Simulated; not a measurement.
**Al2OsN3: competing structures**

Method: DFT PBE, scalar-relativistic, plane waves, PAW. Settings: cutoff 420 eV, Γ-centred meshes spaced at most about 0.3 Å⁻¹, and about 0.25 Å⁻¹ or finer for metals (2π included), Gaussian smearing. Spin is collinear in cells that carry moments; the others ran without spin or lost their moments.

Formation energies are uncorrected and refer to the elements' standard structures at the same level (N₂ as a molecule).

All energies are static (0 K, no zero-point motion). The comparison covers the computed candidates alone. Spin–orbit coupling, which can matter for Os, is left out. The magnetic state reached may not be the lowest.

Invented guesses were relaxed alike, and ends that match in structure, energy and magnetic state were merged. ΔE counts from the first row. Coordination counts N atoms around Al and Os (those within 1.25 times the shortest such distance or 1.15 times the sum of covalent radii, 1.27 where that leaves under three; a plus sign parts nearer from farther groups; the shortest distance is added where it exceeds 1.18 times the sum of covalent radii). The ends were matched against large subsets of the Crystallography Open Database and the Materials Project, so a missing match doesn't prove that a structure is unreported.

```tsv
#	reached from	type and space group	atoms	Å³/atom	coordination	ΔE (meV/atom)	gap on mesh (eV)	moments	in databases
1	Ce2Fe3Rh type (R-3m)	R-3m (No. 166)	6	11.3	Al 3, Os 6	0	0.00	none	no match
2	CeAl2Pt3 type (P6/mmm)	P6/mmm (No. 191)	6	10.1	Al 6, Os 12 from 2.9 Å	332	0.00	none	no match
3	random cell	P4/mmm (No. 123)	6	19.8	Al 4+4 from 3.1 Å, Os 2	647	0.00	parallel, 2.3 μB	no match
```

The lowest: Space group R-3m (No. 166), trigonal, a = 5.566 Å, c = 7.572 Å. Al is surrounded by 3 N at 2.02 Å and 1 Os at 2.48 Å; around Os lie 6 N at 2.04 Å and 2 Al at 2.48 Å; around N lie 2 Al at 2.02 Å and 2 Os at 2.04 Å. Its energy over the elements is +0.33 eV/atom. The separate elements lie lower, so it is unstable against them. An observed structure of this formula, if there is one, may be missing.

```cif
data_structure
_symmetry_space_group_name_H-M 'P 1'
_symmetry_Int_Tables_number 1
_cell_length_a 4.0862
_cell_length_b 4.0862
_cell_length_c 4.0862
_cell_angle_alpha 85.852
_cell_angle_beta 85.852
_cell_angle_gamma 85.852
_cell_volume 67.72
loop_
_atom_site_label
_atom_site_type_symbol
_atom_site_fract_x
_atom_site_fract_y
_atom_site_fract_z
_atom_site_occupancy
Al1 Al 0.82783 0.82783 0.82783 1
Al2 Al 0.17217 0.17217 0.17217 1
Os1 Os 0.50000 0.50000 0.50000 1
N1 N 0.50000 0.00000 0.50000 1
N2 N 0.50000 0.50000 0.00000 1
N3 N 0.00000 0.50000 0.50000 1
```

The second: Space group P6/mmm (No. 191), hexagonal, a = 5.149 Å, c = 2.644 Å. Al is surrounded by 6 N at 1.99 Å, 2 Al at 2.64 Å, 3 Al at 2.97 Å and 3 Os at 2.97 Å; Os is surrounded by 2 Os at 2.64 Å, 12 N at 2.89 Å and 6 Al at 2.97 Å; N has 4 Al at 1.99 Å, 6 N at 2.57–2.64 Å and 4 Os at 2.89 Å. Counting N atoms around Al and Os, the first has Al 3, Os 6 and the second has Al 6, Os 12 from 2.9 Å. Cells relaxed within their symmetry can be saddle points. Some structure types and database cells were kept out of the candidates from the start, so a known form may be missing.
